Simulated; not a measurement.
# Two states of VO

```xyz
4
Lattice="2.1136 2.1136 0.0000 -2.1136 2.1136 0.0000 0.0000 0.0000 4.2273" Properties=species:S:1:pos:R:3 pbc="T T T"
V     0.0000    0.0000    0.0000
V     0.0000    2.1136    2.1136
O     0.0000    0.0000    2.1136
O     0.0000    2.1136    0.0000
```

Level: PBE; 420 eV; 8×8×5 Γ-centred mesh; fermi-dirac occupations (width 0.1 eV); the program, fixed geometry.

State A: V1 down, V2 up (collinear spin). State B: no moments (no spin polarisation).

Q: Which state is lower, and how do they differ?

A: State A is lower by 179.2 meV an atom at zero smearing; in free energy at this smearing B lies +165.2 meV an atom from A.

```
state  free energy (meV/atom)  largest moment in a small sphere (μB)  net moment (μB/cell)  gap on mesh (eV)  pressure (GPa)  largest force (eV/Å)
    A                     0.0                                   1.68                  0.00             metal             5.9                  0.00
    B                   165.2                                   0.00                  0.00             metal            -6.4                  0.00
```

Origin: a known structure type with other elements, at an estimated volume, so it need not be a known compound. Caveats: semilocal functionals often miss the gap of such magnets; correlation that this level lacks may open a gap in such a compound.

Run times: of two timed runs behind this (inputs of 4 atoms), the shorter took 22 s of wall time and the longer 70 s, on one thread (processor not recorded). The program was a development build.
